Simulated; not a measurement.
A band-structure calculation of ZnSnO3 (cubic perovskite) with a plane-wave code, at the level PBE. Cell and atoms come from a relaxation with r2SCAN.

```yaml
crystal:
  lattice:
    - [3.9731659996, 0.0, 0.0]
    - [0.0, 3.9731659996, 0.0]
    - [0.0, 0.0, 3.9731659996]
  atoms:
    - { symbol: Zn, position: [0.0, 0.0, 0.0] }
    - { symbol: Sn, position: [0.5, 0.5, 0.5] }
    - { symbol: O, position: [0.5, 0.5, 0.0] }
    - { symbol: O, position: [0.5, 0.0, 0.5] }
    - { symbol: O, position: [0.0, 0.5, 0.5] }
kpoints:
  mp_grid: { grid: [6, 6, 6] }
  band_path:
    path:
      - [[0.0, 0.0, 0.0], [1.104438029616e-51, 0.5, 7.505902006649e-69], [0.5, 0.5, 6.463124351645e-35], [0.0, 0.0, 0.0], [0.5, 0.5, 0.5], [1.104438029616e-51, 0.5, 7.505902006649e-69]]
      - [[0.5, 0.5, 0.5], [0.5, 0.5, 6.463124351645e-35]]
    npoints: 10
hamiltonian:
  xc: pbe
scf:
  occupations: { method: fermi_dirac, width: 0.02 }
  n_extra_bands: 5
output:
  forces: true
  stress: true
  eigenvalues: true
```

In the abridged output below, numbers in square brackets stand for lines, or ends of lines, that were taken out.
```
Functional definition: PBE
Crystal: 5 atoms, lattice volume = 62.721 Å³
Basis set: ecut = 420 eV, 1237 PW (Γ)
Bands: 27, of which v1, the nominal top of the filled ones, is band 22 counted from 1 (21 counted from 0)
Symmetry: 48 space group operations
Space group: Pm-3m (ITA 221)
k-points: 20 of 216
NSCF: frozen V_eff on 62 k-points
Free energy (F): -11042.190827 eV
Internal energy: -11042.189456 eV  (E = F + TS)
E sigma→0 (E₀):  -11042.190142 eV
Entropy (-TS):   -0.001371 eV (-0.274 meV/atom)
[1]
--- Forces (eV/Å), atoms counted from 1 ---
  atom   1  Zn      0.00000      0.00000      0.00000
  atom   2  Sn      0.00000      0.00000      0.00000
  atom   3  O       0.00000      0.00000      0.00000
  atom   4  O       0.00000      0.00000      0.00000
  atom   5  O       0.00000      0.00000      0.00000
--- Stress (GPa, compression-positive) ---
[2]
--- Band table (eV; the first three rows and the last of 20) ---
[3]
```

The rows of the band table are 0: (0, 0, 0) = Γ, 1: (0, 0, 1/6), 2: (0, 0, 1/3), 19: (-1/2, -1/2, -1/2) = R.

Q: Give the withheld lines. They hold the Fermi energy and the band table, the stress.

A:
```
[1]
Fermi energy:    8.212672 eV
[2]
        6.428078       0.000000       0.000000
        0.000000       6.428078       0.000000
        0.000000       0.000000       6.428078
  P = ⅓ Tr σ = 6.4281 GPa (64.281 kbar)
[3]
  k-point 0: bands = […, 6.9023, 6.9023, 6.9023, 7.0748, 7.0748, 7.0748, 7.1765, 10.7957, 17.3393, 17.3393, …]
  k-point 1: bands = […, 5.8251, 6.8516, 6.8516, 7.0080, 7.0683, 7.0683, 8.2829, 11.5905, 15.9596, 17.0221, …]
  k-point 2: bands = […, 4.7810, 6.6586, 6.6586, 6.8829, 7.1242, 7.1242, 9.5853, 13.1641, 14.4322, 16.4953, …]
  k-point 19: bands = […, 4.6275, 7.5803, 7.5803, 8.0145, 8.1684, 8.1684, 8.1684, 16.3477, 16.3477, 16.3477, …]
```
The trailing digits, and the zero of the energies, depend on the potentials and thresholds.

Run as `dft run input.yaml --threads 2 --pin off --max-ram 29491MiB --backend cpu --events-out ev --progress --plain --runs-dir out`. It took 3 s on 2 threads of AMD EPYC 7R13 Processor (Zen 3), with other jobs on the host; peak host memory 0.48 GiB.

No spin polarisation and no zero-point or thermal motion; the cell was built from a prototype and may be hypothetical.

No spin-orbit coupling is included; it can move band edges with weight on the heavy atoms by tenths of an eV.

Where bands overlap, v1 and c1 are numbered by the electron count and aren't everywhere filled or empty.

Where bands overlap the cell is a metal at that level, and these k meshes limit energies, forces and stress.
